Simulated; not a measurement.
## Structure optimisation: potassium, omega (AlB2-type)

Theory: DFT, revPBE, plane waves (420 eV) with PAW, scalar-relativistic. (PAW data from PBE, frozen cores regenerated.)

k-point mesh 5×5×7, Fermi-Dirac smearing 0.1 eV, no spin polarisation. Cell and atoms relax.

Starting structure:

```yaml
crystal:
  lattice:
    - [7.3867433931, 0.0, 0.0]
    - [-3.6933716966, 6.3971074297, 0.0]
    - [0.0, 0.0, 4.5280737]
  atoms:
    - { symbol: K, position: [0.0, 0.0, 0.0] }
    - { symbol: K, position: [0.3333333333, 0.6666666667, 0.5] }
    - { symbol: K, position: [0.6666666667, 0.3333333333, 0.5] }
hamiltonian:
  xc: revpbe
  pseudopotentials:
    kind: paw
    paw:
      K: "pseudopotentials/K.paw"
basis:
  ecutwfc: 420
  fft_grid_basis: typed
kpoints:
  mp_grid: { grid: [5, 5, 7], shift: [0, 0, 0] }
magnetization:
  spin_polarized: false
scf:
  occupations: { method: fermi_dirac, width: 0.1 }
relax:
  max_steps: 60
  f_tol: 0.01
  cell: {}
```

Q: What cell does the relaxation end in?

A: P6/mmm with a = 7.754 Å, c = 4.622 Å (c/a = 0.596); 80.23 Å³ per atom against 71.32 at the start (12.5 %).

Q: How much energy does the relaxation gain?

A: 12.7 meV per atom.

Path of the relaxation (the plane waves are chosen anew near the end, which can shift the energy a little):

```json
{"step": "0", "E − E(final) (meV/atom)": "12.73", "V (Å³/atom)": "71.323", "P (GPa)": "0.45", "max force (eV/Å)": "0.000"}
{"step": "1", "E − E(final) (meV/atom)": "9.58", "V (Å³/atom)": "72.435", "P (GPa)": "0.38", "max force (eV/Å)": "0.000"}
{"step": "2", "E − E(final) (meV/atom)": "0.23", "V (Å³/atom)": "79.179", "P (GPa)": "0.05", "max force (eV/Å)": "0.000"}
{"step": "3", "E − E(final) (meV/atom)": "0.04", "V (Å³/atom)": "80.232", "P (GPa)": "0.01", "max force (eV/Å)": "0.000"}
{"step": "4", "E − E(final) (meV/atom)": "0.00", "V (Å³/atom)": "80.232", "P (GPa)": "0.01", "max force (eV/Å)": "0.000"}
```

The revPBE relaxation behind this (3 atoms in its input) took 8.2 s on 2 threads (processor not recorded). The program was a development build.
